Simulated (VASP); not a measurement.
# ZnSe (Stilleite): structure and properties in VASP, part 5 of 6

Wanted: the relaxed cell of ZnSe (Stilleite) and its properties. The start is a cell from a database of measured crystal structures.

VASP 6.6.1, plane waves and PAW; the level of theory is named at each step.

Still holding for the runs below: Spin-orbit coupling is off here; it would split degenerate levels, and it lifts a valence top of Se p states by about 0.1 eV.

So far, gap on the k-mesh (eV): step 2 (full relaxation (rev-vdW-DF2)) 1.11; step 6 (total and projected DOS (rev-vdW-DF2)) 1.11; step 7 (independent-particle dielectric function (rev-vdW-DF2)) 1.11; step 9 (starting orbitals for the hybrid, PBEsol) 1.10.

## 10. Band structure (HSE06)

This step: HSE06; plane waves and PAW (Zn, Se) (VASP 6.6.1).

HSE06 mixes in a quarter of exact exchange at short range, at far higher cost; in semiconductors this cures much of the gap error, while metals seldom gain.

INCAR

```
SYSTEM = ZnSe
PREC = Accurate
ENCUT = 400
EDIFF = 1E-06
NELM = 100
ISMEAR = 0
SIGMA = 0.05
LREAL = .FALSE.
ALGO = Normal
LHFCALC = .TRUE.
AEXX = 0.25
GGA = PE
HFSCREEN = 0.2
LASPH = .TRUE.
NBANDS = 15
PRECFOCK = Fast
LORBIT = 11
LWAVE = .FALSE.
LCHARG = .FALSE.
KPAR = 2
```

POSCAR

```
ZnSe
1.0
    0.0000000000      2.8464735137      2.8464735137
    2.8464735137      0.0000000000      2.8464735137
    2.8464735137      2.8464735137      0.0000000000
Zn Se
1 1
Direct
    0.0000000000      0.0000000000      0.0000000000
    0.2500000000      0.2500000000      0.2500000000
```

KPOINTS

```
Automatic mesh
0
Gamma
4 4 4
0 0 0
```

KPOINTS_OPT

```
Line mode
6
Line-mode
Reciprocal
  0.00000000   0.00000000   0.00000000 GAMMA
  0.50000000   0.00000000   0.50000000 X

  0.50000000   0.00000000   0.50000000 X
  0.50000000   0.25000000   0.75000000 W

  0.50000000   0.25000000   0.75000000 W
  0.37500000   0.37500000   0.75000000 K

  0.37500000   0.37500000   0.75000000 K
  0.00000000   0.00000000   0.00000000 GAMMA

  0.00000000   0.00000000   0.00000000 GAMMA
  0.50000000   0.50000000   0.50000000 L

  0.50000000   0.50000000   0.50000000 L
  0.62500000   0.25000000   0.62500000 U

  0.62500000   0.25000000   0.62500000 U
  0.50000000   0.25000000   0.75000000 W

  0.50000000   0.25000000   0.75000000 W
  0.50000000   0.50000000   0.50000000 L

  0.50000000   0.50000000   0.50000000 L
  0.37500000   0.37500000   0.75000000 K

  0.62500000   0.25000000   0.62500000 U
  0.50000000   0.00000000   0.50000000 X
```

Potentials, in the order of the species: Zn and Se (PBE family, release 64).

The run starts from files that an earlier step left in the folder.

Run with:

```bash
$ mpirun -np 2 vasp_std
```

What it wrote:

```text
[banner, memory and clock lines left out]
running    2 mpi-ranks, on    1 nodes
 distrk:  each k-point on    1 cores,    2 groups
 distr:  one band on    1 cores,    1 groups

 POSCAR found type information on POSCAR ZnSe
 POSCAR found :  2 types and       2 ions
 LDA part: xc-table for (Slater+PW92), standard interpolation
 found WAVECAR, reading the header
 POSCAR, INCAR and KPOINTS ok, starting setup
 FFT: planning ... GRIDC
 FFT: planning ... GRID_SOFT
 FFT: planning ... GRID
 reading WAVECAR
 the WAVECAR file was read successfully
 initial charge from wavefunction
 entering main loop
       N       E                     dE             d eps       ncg     rms          rms(c)
DAV:   1    -0.743087835516E+01   -0.74309E+01   -0.88695E-01   289   0.266E+01    0.234E+00
DAV:   2    -0.739811927261E+01    0.32759E-01   -0.21901E-01   282   0.935E+00    0.121E+00
DAV:   3    -0.739721257397E+01    0.90670E-03   -0.23951E-02   303   0.249E+00    0.791E-01
DAV:   4    -0.739674752884E+01    0.46505E-03   -0.21522E-03   240   0.513E-01    0.472E-01
DAV:   5    -0.739664212785E+01    0.10540E-03   -0.37524E-04   307   0.166E-01    0.280E-01
DAV:   6    -0.739662103807E+01    0.21090E-04   -0.57190E-05   261   0.677E-02    0.159E-01
DAV:   7    -0.739661017973E+01    0.10858E-04   -0.54693E-06   268   0.223E-02    0.883E-02
DAV:   8    -0.739660634060E+01    0.38391E-05   -0.23341E-06   261   0.112E-02    0.476E-02
DAV:   9    -0.739660550368E+01    0.83692E-06   -0.89550E-07   211   0.683E-03
   1 F= -.73966055E+01 E0= -.73966055E+01  d E =-.133126E-17
 Start KPOINTS_OPT (optional k-point list driver)
k-point batch [1-8\60]
       N       E                     dE             ncg
DAV:   1     0.413346415651E+02   -0.26591E+04      240
DAV:   2    -0.775034690979E+03   -0.81637E+03      261
DAV:   3    -0.829209534884E+03   -0.54175E+02      289
DAV:   4    -0.830009042453E+03   -0.79951E+00      303
DAV:   5    -0.830014381198E+03   -0.53387E-02      324
DAV:   6    -0.830014421357E+03   -0.40159E-04      317
DAV:   7    -0.830014421764E+03   -0.40726E-06      239
[...]
k-point batch [57-60\60]
       N       E                     dE             ncg
DAV:   1     0.238037239776E+04   -0.21876E+04      120
DAV:   2     0.199302386154E+04   -0.38735E+03      141
DAV:   3     0.196791332108E+04   -0.25111E+02      141
DAV:   4     0.196754784974E+04   -0.36547E+00      162
DAV:   5     0.196754544028E+04   -0.24095E-02      176
DAV:   6     0.196754542336E+04   -0.16925E-04      162
DAV:   7     0.196754542320E+04   -0.15454E-06      130
```

Run time: 9.1 min. Hardware: 2 MPI ranks of AMD EPYC 7R43, shared host; peak memory 0.42 GiB; 16 min of CPU time.

Parts of OUTCAR (step 10):

```text
   k-points           NKPTS =      8   k-points in BZ     NKDIM =     64   number of bands    NBANDS=     15

   NELECT =      18.0000    total number of electrons

  exchange ACFDT corr.  =         0.00000000  see jH, gK, PRB 81, 115126

 E-fermi :   1.1433

 k-point     1 :       0.0000    0.0000    0.0000
  band No.  band energies     occupation
    ...
      5      -6.9829      2.00000
      6      -6.9829      2.00000
      7       0.8494      2.00000
      8       0.8494      2.00000
      9       0.8494      2.00000
     10       3.2336      0.00000
     11       7.8144      0.00000
     12       7.8144      0.00000
     13       7.8144      0.00000
     14      12.1087      0.00000
    ...

 POSITION                                       TOTAL-FORCE (eV/Angst)
 -----------------------------------------------------------------------------------
      0.00000      0.00000      0.00000        -0.000000     -0.000000     -0.000000
      1.42324      1.42324      1.42324         0.000000      0.000000      0.000000
 -----------------------------------------------------------------------------------
    total drift:                               -0.000294     -0.000184     -0.000229

  FREE ENERGIE OF THE ION-ELECTRON SYSTEM (eV)
  ---------------------------------------------------
  free  energy   TOTEN  =        -7.3966055037 eV

  energy  without entropy=       -7.3966055037  energy(sigma->0) =       -7.39660550

[... 7 parts as in an earlier step ...]

[... 9 further parts left out ...]
```

The k-mesh is coarse for exact exchange; levels may shift by about 0.1 eV on a finer one.

This step gave:

| Item | Value |
| --- | --- |
| SCF cycles | 9 |
| free energy (TOTEN) | -7.397 eV |
| Fermi energy | 1.143 eV |
| least gap on mesh and path | 2.384 eV |
| least direct gap on mesh and path | 2.384 eV |

Electronic bands along the path, in eV, zero at the valence-band top; v1 is the highest filled band, c1 the lowest empty one:

| point | v4 | v3 | v2 | v1 | c1 | c2 | c3 | c4 |
| --- | --- | --- | --- | --- | --- | --- | --- | --- |
| Γ | -7.83 | 0.00 | 0.00 | 0.00 | 2.38 | 6.96 | 6.96 | 6.96 |
| 0.60 of the way | -7.81 | -3.63 | -1.61 | -1.61 | 4.64 | 5.11 | 9.71 | 10.07 |
| X | -7.61 | -5.06 | -2.26 | -2.26 | 3.91 | 4.52 | 12.09 | 12.74 |
| 0.60 of the way | -7.54 | -4.94 | -2.70 | -2.56 | 5.18 | 5.74 | 9.91 | 10.12 |
| W | -7.50 | -4.85 | -2.93 | -2.71 | 6.45 | 6.84 | 8.19 | 8.79 |
| 0.60 of the way | -7.53 | -4.89 | -3.16 | -2.12 | 5.11 | 6.77 | 9.38 | 9.82 |
| K | -7.54 | -4.91 | -3.22 | -1.85 | 4.60 | 6.75 | 10.25 | 10.59 |
| 0.60 of the way | -7.82 | -2.81 | -1.24 | -0.31 | 4.53 | 6.76 | 7.59 | 7.95 |
| Γ | -7.83 | 0.00 | 0.00 | 0.00 | 2.38 | 6.96 | 6.96 | 6.96 |
| 0.60 of the way | -7.83 | -3.88 | -0.62 | -0.62 | 3.84 | 7.65 | 7.65 | 8.34 |
| L | -7.65 | -5.44 | -0.89 | -0.89 | 3.65 | 7.51 | 7.51 | 9.73 |
| 0.40 of the way | -7.62 | -5.26 | -1.90 | -1.16 | 4.65 | 6.91 | 8.22 | 9.77 |
| U | -7.54 | -4.91 | -3.22 | -1.85 | 4.60 | 6.75 | 10.25 | 10.59 |
| 0.40 of the way | -7.53 | -4.89 | -3.16 | -2.12 | 5.11 | 6.77 | 9.38 | 9.82 |
| W | -7.50 | -4.85 | -2.93 | -2.71 | 6.45 | 6.84 | 8.19 | 8.79 |
| 0.40 of the way | -7.57 | -4.98 | -2.81 | -1.75 | 5.74 | 6.56 | 8.52 | 10.23 |
| L | -7.65 | -5.44 | -0.89 | -0.89 | 3.65 | 7.51 | 7.51 | 9.73 |
| 0.40 of the way | -7.62 | -5.26 | -1.90 | -1.16 | 4.65 | 6.91 | 8.22 | 9.77 |
| K | -7.54 | -4.91 | -3.22 | -1.85 | 4.60 | 6.75 | 10.25 | 10.59 |
| jump to U | -7.54 | -4.91 | -3.22 | -1.85 | 4.60 | 6.75 | 10.25 | 10.59 |
| 0.40 of the way | -7.57 | -5.00 | -2.79 | -2.11 | 4.28 | 5.40 | 11.07 | 11.64 |
| X | -7.61 | -5.06 | -2.26 | -2.26 | 3.91 | 4.52 | 12.09 | 12.74 |

Of the projections kept (Zn, Se), the largest for each band there; the rest of the weight can lie on other orbitals:

| point | v4 | v3 | v2 | v1 | c1 | c2 | c3 | c4 |
| --- | --- | --- | --- | --- | --- | --- | --- | --- |
| Γ | Zn 1.00 | Se 0.82 | Se 0.82 | Se 0.82 | Zn 0.54 | Zn 0.72 | Zn 0.72 | Zn 0.72 |
| X | Zn 0.97 | Zn 0.54 | Se 0.77 | Se 0.77 | Zn 0.63 | Zn 0.67 | Se 0.79 | Zn 0.52 |
| W | Zn 0.96 | Zn 0.50 | Se 0.72 | Se 0.76 | Se 0.70 | Se 0.52 | Zn 0.66 | Zn 0.51 |
| K | Zn 0.97 | Zn 0.50 | Se 0.73 | Se 0.77 | Zn 0.65 | Se 0.57 | Se 0.67 | Se 0.52 |
| Γ | Zn 1.00 | Se 0.82 | Se 0.82 | Se 0.82 | Zn 0.54 | Zn 0.72 | Zn 0.72 | Zn 0.72 |
| L | Zn 0.98 | Se 0.58 | Se 0.79 | Se 0.79 | Zn 0.65 | Zn 0.64 | Zn 0.64 | Se 0.77 |

The electronic bands as a text plot (rows in eV, shown from -8.0 to 7.0 only):

```
    6.7 |+++         +++++    +++++++       +  ++++++++   +  +
    6.0 |           +++                          + ++         +
    5.4 |   +++    ++  +  ++++                  +
    4.8 |   ++++++++    ++    ++            ++++     ++   ++++ ++
    4.2 |      ++++                        +           + +    +++
    3.5 | ++                    +    ++++++             +
    2.9 |                          ++
    2.3 |+                       ++
    1.7 |
    1.0 |
    0.4 |
   -0.2 |***                  ********
   -0.8 | ***               **     ** ******           ***
   -1.5 |    **           **  ***          ****     **** ****
   -2.1 |   *  ****    ***  **              *  **  * **   *  ****
   -2.7 |          ****       **     *       *   ** *      *   *
   -3.3 |    **        *****                  ***  *        ***
   -3.9 |                   **        **
   -4.6 |      **    ***  **                     ***
   -5.2 |        ****   **              *********   *************
   -5.8 |
   -6.4 |
   -7.1 |
   -7.7 |********************************************************
         Γ       X    W  K        Γ      L     U  W     L   K|U X
```

The gap moves by +1.28 eV against rev-vdW-DF2, which ran on another mesh.

## 11. Band structure (TB-mBJ)

This step: TB-mBJ; plane waves and PAW (Zn, Se) (VASP 6.6.1).

Levels along the symmetry lines show where the bands peak and cross; KPOINTS_OPT computes them in the converged potential. TB-mBJ is a local potential fitted to gaps: it costs far less than a hybrid but gives no energy.

INCAR

```
SYSTEM = ZnSe
PREC = Accurate
ENCUT = 400
EDIFF = 1E-06
NELM = 150
ISMEAR = 0
SIGMA = 0.05
LREAL = .FALSE.
ALGO = Normal
METAGGA = MBJ
LASPH = .TRUE.
NBANDS = 21
LORBIT = 11
LWAVE = .FALSE.
LCHARG = .FALSE.
KPAR = 2
```

POSCAR is that of step 10.

KPOINTS

```
Automatic mesh
0
Gamma
8 8 8
0 0 0
```

Changes to KPOINTS_OPT since step 10:

```diff
@@ -1,3 +1,3 @@
 Line mode
-6
+16
 Line-mode
```

Run with:

```bash
$ mpirun -np 2 vasp_std
```

What it wrote:

```text
[banner, memory and clock lines left out]
running    2 mpi-ranks, on    1 nodes
 distrk:  each k-point on    1 cores,    2 groups
 distr:  one band on    1 cores,    1 groups

 POSCAR found type information on POSCAR ZnSe
 POSCAR found :  2 types and       2 ions
 [... a notice as in an earlier step ...]

 LDA part: xc-table for (None), standard interpolation
 POSCAR, INCAR and KPOINTS ok, starting setup
 FFT: planning ... GRIDC
 FFT: planning ... GRID_SOFT
 FFT: planning ... GRID
 WAVECAR not read
 entering main loop
       N       E                     dE             d eps       ncg     rms          rms(c)
DAV:   1     0.316770402392E+03    0.31677E+03   -0.69007E+03  1231   0.794E+02
DAV:   2     0.228366016201E+03   -0.88404E+02   -0.80993E+02  1263   0.196E+02
DAV:   3     0.221470565803E+03   -0.68955E+01   -0.68180E+01  1440   0.547E+01
DAV:   4     0.221402486052E+03   -0.68080E-01   -0.68054E-01  1406   0.542E+00
DAV:   5     0.221402304891E+03   -0.18116E-03   -0.18116E-03  1416   0.280E-01    0.924E+00
DAV:   6     0.221642795774E+03    0.24049E+00   -0.13030E+01  1380   0.902E+01    0.114E+01
DAV:   7     0.222721559922E+03    0.10788E+01   -0.19761E+00  1473   0.163E+01    0.738E+00
DAV:   8     0.222896859924E+03    0.17530E+00   -0.35965E-01  1446   0.931E+00    0.360E+00
DAV:   9     0.223609738043E+03    0.71288E+00   -0.16232E-01  1415   0.520E+00    0.767E-01
DAV:  10     0.223823094817E+03    0.21336E+00   -0.10339E-01  1392   0.480E+00    0.999E-01
DAV:  11     0.223967233871E+03    0.14414E+00   -0.98170E-03  1413   0.570E-01    0.829E-01
DAV:  12     0.223933574974E+03   -0.33659E-01   -0.43411E-03  1374   0.102E+00    0.366E-01
DAV:  13     0.224023517175E+03    0.89942E-01   -0.29203E-03  1353   0.295E-01    0.249E-01
DAV:  14     0.224012221372E+03   -0.11296E-01   -0.14891E-03  1383   0.287E-01    0.268E-01
DAV:  15     0.224082014748E+03    0.69793E-01   -0.56261E-04  1318   0.153E-01    0.590E-01
DAV:  16     0.224001184722E+03   -0.80830E-01   -0.14809E-03  1263   0.266E-01    0.465E-01
DAV:  17     0.224037621174E+03    0.36436E-01   -0.90238E-04  1308   0.245E-01    0.172E-01
DAV:  18     0.224063740605E+03    0.26119E-01   -0.94735E-04  1263   0.145E-01    0.106E-01
DAV:  19     0.224078656488E+03    0.14916E-01   -0.62965E-05  1428   0.532E-02    0.110E-01
DAV:  20     0.224085923996E+03    0.72675E-02   -0.23476E-05  1359   0.457E-02    0.130E-01
DAV:  21     0.224095894705E+03    0.99707E-02   -0.30331E-05  1316   0.240E-02    0.905E-02
DAV:  22     0.224104172186E+03    0.82775E-02   -0.23069E-05  1381   0.217E-02    0.787E-02
DAV:  23     0.224124480369E+03    0.20308E-01   -0.10578E-04  1288   0.483E-02    0.340E-03
DAV:  24     0.224125197775E+03    0.71741E-03   -0.45583E-05  1418   0.497E-02    0.337E-02
DAV:  25     0.224127841349E+03    0.26436E-02   -0.48139E-06  1363   0.149E-02    0.148E-02
DAV:  26     0.224128307004E+03    0.46566E-03   -0.18929E-06  1293   0.891E-03    0.117E-02
DAV:  27     0.224129071417E+03    0.76441E-03   -0.71338E-08   734   0.223E-03    0.658E-03
DAV:  28     0.224129122898E+03    0.51481E-04   -0.57572E-08   719   0.198E-03    0.677E-03
DAV:  29     0.224130078210E+03    0.95531E-03   -0.12483E-07   729   0.228E-03    0.130E-03
DAV:  30     0.224130330246E+03    0.25204E-03   -0.76793E-08   709   0.184E-03    0.688E-04
DAV:  31     0.224130791530E+03    0.46128E-03   -0.41495E-08   724   0.159E-03    0.123E-03
DAV:  32     0.224130745075E+03   -0.46455E-04   -0.25501E-08   694   0.106E-03    0.214E-04
DAV:  33     0.224130678419E+03   -0.66657E-04   -0.14382E-08   714   0.651E-04    0.158E-04
DAV:  34     0.224130680549E+03    0.21301E-05   -0.19774E-09   694   0.337E-04    0.346E-04
DAV:  35     0.224130636455E+03   -0.44094E-04   -0.49660E-10   714   0.207E-04    0.134E-04
DAV:  36     0.224130586192E+03   -0.50262E-04   -0.13225E-09   699   0.175E-04    0.426E-05
DAV:  37     0.224130555308E+03   -0.30885E-04   -0.45057E-10   714   0.107E-04    0.107E-04
DAV:  38     0.224130559610E+03    0.43022E-05   -0.98761E-11   684   0.656E-05    0.562E-05
DAV:  39     0.224130559269E+03   -0.34051E-06   -0.13552E-11   699   0.265E-05
   1 F= 0.22413056E+03 E0= 0.22413056E+03  d E =-.405478E-19
 Start KPOINTS_OPT (optional k-point list driver)
k-point batch [1-29\160]
       N       E                     dE             ncg
DAV:   1     0.109875118438E+04   -0.11162E+05     1223
DAV:   2    -0.164714151619E+04   -0.27459E+04     1281
DAV:   3    -0.185848958553E+04   -0.21135E+03     1405
DAV:   4    -0.186053518164E+04   -0.20456E+01     1471
DAV:   5    -0.186054153313E+04   -0.63515E-02     1401
DAV:   6    -0.186054157674E+04   -0.43619E-04     1490
DAV:   7    -0.186054157714E+04   -0.39129E-06     1174
[...]
k-point batch [146-160\160]
       N       E                     dE             ncg
DAV:   1     0.844133256431E+04   -0.83660E+04      651
DAV:   2     0.705024670442E+04   -0.13911E+04      658
DAV:   3     0.694396616815E+04   -0.10628E+03      792
DAV:   4     0.694293727504E+04   -0.10289E+01      720
DAV:   5     0.694293387271E+04   -0.34023E-02      715
DAV:   6     0.694293384531E+04   -0.27401E-04      738
DAV:   7     0.694293384503E+04   -0.28562E-06      595
```

The job ended after 85 s (2 MPI ranks; peak memory 0.29 GiB).

From OUTCAR (step 11):

```text
   NELECT =      18.0000    total number of electrons

 E-fermi :   2.0406

 k-point     1 :       0.0000    0.0000    0.0000
  band No.  band energies     occupation
    ...
      5      -3.9956      2.00000
      6      -3.9956      2.00000
      7       1.7407      2.00000
      8       1.7407      2.00000
      9       1.7412      2.00000
     10       4.4657      0.00000
     11       8.4048      0.00000
     12       8.4048      0.00000
     13       8.4122      0.00000
     14      13.0885      0.00000
    ...

  Total      -82.9708978    -82.9708978    -82.9708978      0.0000000      0.0000000     -0.0000000
  in kB    -2881.9400019  -2881.9400019  -2881.9400019      0.0000000      0.0000000     -0.0000000
  external PRESSURE =   -2881.9400019 kB  Pullay stress =       0.0000000 kB

 POSITION                                       TOTAL-FORCE (eV/Angst)
 -----------------------------------------------------------------------------------
      0.00000      0.00000      0.00000         0.000000      0.000000      0.000000
      1.42324      1.42324      1.42324        -0.000000     -0.000000     -0.000000
 -----------------------------------------------------------------------------------
    total drift:                                0.000497      0.000497      0.000498

  FREE ENERGIE OF THE ION-ELECTRON SYSTEM (eV)
  ---------------------------------------------------
  free  energy   TOTEN  =       224.1305592693 eV

  energy  without entropy=      224.1305592693  energy(sigma->0) =      224.13055927

[... 8 parts as in an earlier step ...]

[... 9 further parts left out ...]
```

This functional is a potential without an energy, so its energies, forces and stress mean nothing and are not read.

Numbers from this step:

* SCF cycles: 39
* bands: 21
* irreducible k-points: 29
* Fermi energy: 2.041 eV
* least gap on mesh and path: 2.724 eV
* least direct gap on mesh and path: 2.724 eV

The electronic bands at the labelled points (eV, zero at the valence-band top; v1 is the highest filled band, c1 the lowest empty one):

| point | v4 | v3 | v2 | v1 | c1 | c2 | c3 | c4 |
| --- | --- | --- | --- | --- | --- | --- | --- | --- |
| Γ | -5.74 | 0.00 | 0.00 | 0.00 | 2.72 | 6.66 | 6.66 | 6.67 |
| 0.53 of the way | -5.71 | -2.58 | -1.18 | -1.18 | 4.82 | 5.04 | 9.00 | 9.04 |
| X | -5.59 | -4.17 | -1.94 | -1.94 | 3.97 | 4.40 | 11.69 | 12.33 |
| 0.53 of the way | -5.54 | -4.11 | -2.22 | -2.15 | 4.87 | 5.26 | 9.90 | 9.92 |
| W | -5.50 | -4.06 | -2.45 | -2.31 | 6.18 | 6.40 | 7.97 | 8.40 |
| 0.47 of the way | -5.51 | -4.08 | -2.62 | -1.93 | 5.29 | 6.41 | 8.63 | 9.12 |
| K | -5.53 | -4.10 | -2.72 | -1.58 | 4.55 | 6.39 | 9.75 | 9.99 |
| 0.53 of the way | -5.72 | -2.66 | -1.32 | -0.37 | 4.77 | 6.69 | 7.42 | 7.51 |
| Γ | -5.74 | 0.00 | 0.00 | 0.00 | 2.72 | 6.66 | 6.66 | 6.67 |
| 0.53 of the way | -5.74 | -2.79 | -0.45 | -0.45 | 3.95 | 7.26 | 7.26 | 7.63 |
| L | -5.62 | -4.63 | -0.76 | -0.76 | 3.74 | 7.11 | 7.11 | 9.64 |
| 0.47 of the way | -5.59 | -4.40 | -1.79 | -1.05 | 4.74 | 6.62 | 7.97 | 9.25 |
| U | -5.53 | -4.10 | -2.72 | -1.58 | 4.55 | 6.39 | 9.75 | 9.99 |
| 0.47 of the way | -5.52 | -4.09 | -2.64 | -1.86 | 5.13 | 6.41 | 8.79 | 9.26 |
| W | -5.50 | -4.06 | -2.45 | -2.31 | 6.18 | 6.40 | 7.97 | 8.40 |
| 0.47 of the way | -5.57 | -4.26 | -2.17 | -1.34 | 5.32 | 6.33 | 8.18 | 9.45 |
| L | -5.62 | -4.63 | -0.76 | -0.76 | 3.74 | 7.11 | 7.11 | 9.64 |
| 0.47 of the way | -5.59 | -4.40 | -1.79 | -1.05 | 4.74 | 6.62 | 7.97 | 9.25 |
| K | -5.53 | -4.10 | -2.72 | -1.58 | 4.55 | 6.39 | 9.75 | 9.99 |
| jump to U | -5.53 | -4.10 | -2.72 | -1.58 | 4.55 | 6.39 | 9.75 | 9.99 |
| 0.53 of the way | -5.57 | -4.15 | -2.22 | -1.86 | 4.20 | 4.87 | 10.89 | 11.41 |
| X | -5.59 | -4.17 | -1.94 | -1.94 | 3.97 | 4.40 | 11.69 | 12.33 |

Of the projections kept (Zn, Se), the largest for each band there; the rest of the weight can lie on other orbitals:

| point | v4 | v3 | v2 | v1 | c1 | c2 | c3 | c4 |
| --- | --- | --- | --- | --- | --- | --- | --- | --- |
| Γ | Zn 1.00 | Se 0.79 | Se 0.79 | Se 0.79 | Zn 0.53 | Zn 0.69 | Zn 0.69 | Zn 0.69 |
| X | Zn 0.97 | Zn 0.57 | Se 0.77 | Se 0.77 | Zn 0.60 | Zn 0.65 | Se 0.78 | Zn 0.52 |
| W | Zn 0.97 | Se 0.54 | Se 0.68 | Se 0.77 | Se 0.69 | Se 0.51 | Zn 0.62 | Se 0.53 |
| K | Zn 0.97 | Se 0.53 | Se 0.71 | Se 0.76 | Zn 0.63 | Se 0.57 | Se 0.69 | Se 0.56 |
| Γ | Zn 1.00 | Se 0.79 | Se 0.79 | Se 0.79 | Zn 0.53 | Zn 0.69 | Zn 0.69 | Zn 0.69 |
| L | Zn 0.98 | Se 0.64 | Se 0.77 | Se 0.77 | Zn 0.63 | Zn 0.61 | Zn 0.61 | Se 0.77 |

The gap moves by +1.62 eV against rev-vdW-DF2.

(Continued in part 6 of 6.)

[Lines on the potential files, build, host, timing and source positions are cut from VASP's logs without a mark.]

[Logs are printed without paths, hosts, clocks, repeated set-up lines and the standing remarks that a program may print on its own settings, such as how far it seeks lower states.]

[Hosts, paths, dates, database ids (printed as entryN), source tags and the programs' standing remarks are cut or masked in the printed files.]

[A measured line is paired with the nearest computed mode of its activity, which favours agreement.]

[In band tables of VASP the shares of atoms and orbitals are scaled to a sum of 1 inside the atoms' spheres.]
